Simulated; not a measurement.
Method: DFT PBE, scalar-relativistic, plane waves, PAW. All cells share a 420 eV cutoff and Γ-centred k meshes spaced about 0.3 Å⁻¹ or finer (0.25 for metals, 2π included). No spin polarisation.

Temperature and zero-point effects are left out.

Two relaxed structures of MgBeS3:

A.

```xyz
10
Lattice="3.7608 0.0000 0.0000 -1.8804 3.2569 0.0000 0.0000 0.0000 14.9252" Properties=species:S:1:pos:R:3 pbc="T T T"
Mg    0.0000    2.1713   12.5924
Mg    1.8804    1.0856    2.3328
Be    0.0000    2.1713    5.6483
Be    1.8804    1.0856    9.2770
S     0.0000    0.0000    1.0413
S     0.0000    0.0000   13.8839
S     0.0000    2.1713    3.7140
S     1.8804    1.0856   11.2113
S     0.0000    0.0000    6.3570
S     0.0000    0.0000    8.5683
```

B.

```xyz
5
Lattice="3.7459 0.0000 0.0000 -1.8730 3.2441 0.0000 0.0000 0.0000 7.4588" Properties=species:S:1:pos:R:3 pbc="T T T"
Mg    0.0000    0.0000    1.5586
Be    1.8730    1.0814    4.8109
S     1.8730    1.0814    2.8282
S     0.0000    2.1627    0.1500
S     0.0000    2.1627    5.4953
```

Question: Which form is favoured at zero pressure, and by what margin per atom?

Answer: B is lower, by 39 meV/atom. A has space group P-3m1 (No. 164), 18.3 Å³/atom and a gap of 0.14 eV on its mesh; B has space group P3m1 (No. 156), 18.1 Å³/atom and a gap of 1.44 eV. Counting S atoms around Be and Mg (those within 1.25 times the shortest such distance or 1.15 times the sum of covalent radii, 1.27 where that leaves under three; a plus sign parts nearer from farther groups), A and B both have Mg 6, Be 1+3. A and B both hold S–S pairs. Both come from trial cells of a structure search.

Kohn–Sham gaps at this level usually fall short of measured ones. Small gaps are read on the mesh alone, and bands can cross between its points. With atoms moved at random, A and B came back.

Wall-clock times, where recorded: PBE cell relaxation (2 runs, 5 to 10 atoms), 53 s to 2.2 min each on one thread; PBE phonon run, 5.1 min on 3 threads. They ran on Intel Xeon Platinum 8488C (Sapphire Rapids). Launch command of the longest: `dft run input.yaml --threads 3 --pin off --max-ram 7680MiB --backend cpu --events-out ev --progress --plain --runs-dir out`. The times give a sense of scale, and aren't a controlled comparison. The hosts were shared, and the program was a development build.
